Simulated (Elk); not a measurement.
# Core levels through a slab: Re (0001), 4 layers

The slab, cut from the hcp crystal, was relaxed on PAW files and then solved with all electrons:

```xyz
4
Lattice="2.7751 0.0000 0.0000 -1.3876 2.4033 0.0000 0.0000 0.0000 19.7256" Properties=species:S:1:pos:R:3 pbc="T T T"
Re    2.0813    0.4006    6.5951
Re   -0.6938    2.0028    8.6929
Re    2.0813    0.4006   11.0327
Re   -0.6938    2.0028   13.1305
```

Computed with Elk 11.2.3 (with local patches); functional PBE, scalar-relativistic. Settings: a Γ-centred 12×12×1 k mesh, Fermi–Dirac smearing of 0.05 eV, R·Kmax = 7, lmax = 8, sphere radii Re 2.39 bohr, no spin polarisation. Methods: all-electron APW+lo with Dirac cores.

Spin–orbit coupling is left out of the bands (the Dirac cores keep it), which matters for the heavy atoms. The cell is 1×1, so reconstructions are forbidden, and in slabs of four or five layers the relaxations can be far larger than at a real surface. Elk's basis wasn't converged run by run.

Kohn–Sham Re 4f7/2 levels count as depth below the Fermi level.

```csv
atom,height (Å),level (eV),sphere charge (e)
Re1,0.00,35.70,72.740
Re2,2.10,35.80,72.816
```

What work function follows from the Coulomb potential in the vacuum?

5.45 eV.

With a whole 4f7/2 hole on the outer or on the middle atom of every cell, what is the shift of the outer atom?

-0.18 eV (total-energy difference; 40.53 against 40.71 eV), where the ground-state levels alone give -0.10 eV. The difference, -0.09 eV, is the final state's part, for a whole layer of holes. The hole is shared by both spins, which puts the absolute values above those of a spin-polarised hole, and the one-sided hole has no dipole correction.

Time and hardware: 4 timed runs behind this (inputs of 2 to 4 atoms) took 11 s to 2.1 min of wall time each, on 2 threads of Arm Neoverse V1. Launch command: `OMP_NUM_THREADS=2 elk`. The hosts were shared with other jobs.
